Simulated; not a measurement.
Computed with DFT PBE, scalar-relativistic, plane waves, PAW. Settings: cutoff 420 eV, Γ-centred meshes spaced at most about 0.3 Å⁻¹ (2π included), Gaussian smearing. No spin polarisation in the final relaxations.

These are static total energies at zero pressure.

Compare these two cells of ScGa2N3, each relaxed at this level.

A.

```xyz
6
Lattice="3.0983 0.0000 0.0000 -1.5492 2.6832 0.0000 0.0000 0.0000 7.4532" Properties=species:S:1:pos:R:3 pbc="T T T"
Sc    0.0000    0.0000    3.7266
Ga    1.5492    0.8944    6.2233
Ga    0.0000    1.7888    1.2299
N     0.0000    1.7888    5.0244
N     1.5492    0.8944    2.4287
N     0.0000    0.0000    0.0000
```

B.

```xyz
6
Lattice="-1.5637 1.5637 6.3991 1.5637 -1.5637 6.3991 1.5637 1.5637 -6.3991" Properties=species:S:1:pos:R:3 pbc="T T T"
Sc    0.0000    0.0000    0.0000
Ga    0.0000    0.0000    8.5652
Ga    0.0000    0.0000    4.2331
N     0.0000    0.0000   10.5948
N     0.0000    0.0000    6.3991
N     0.0000    0.0000    2.2034
```

Task: Which placement of the atoms is lower in energy, and by how much?

Result: A is lower, by 9 meV/atom. The two share one framework of sites and differ in which element sits where. A has Sc and Ga ordered on rock salt sites, space group P-3m1 (No. 164), 10.3 Å³/atom and a gap of 1.36 eV on its mesh; B has Sc and Ga ordered on rock salt sites, space group I4/mmm (No. 139), 10.4 Å³/atom and a gap of 0.97 eV. Counting N atoms around Ga and Sc (those within 1.25 times the shortest such distance or 1.15 times the sum of covalent radii), A and B both have Sc 6, Ga 6. Both come from invented guesses.

Kohn–Sham gaps at this level usually fall short of measured ones. Cells relaxed within their symmetry can be saddle points.

Run times: of two of the runs behind this (PBE cell relaxation; inputs of 6 atoms), the shorter needed 21 s of wall time and the longer 55 s, on one thread of Arm Neoverse V2. Launch command: `dft run input.yaml --threads 1 --pin off --max-ram 2560MiB --backend cpu --events-out ev --progress --plain --runs-dir out`. The hosts were shared, so the times are rough. The program was a development build.
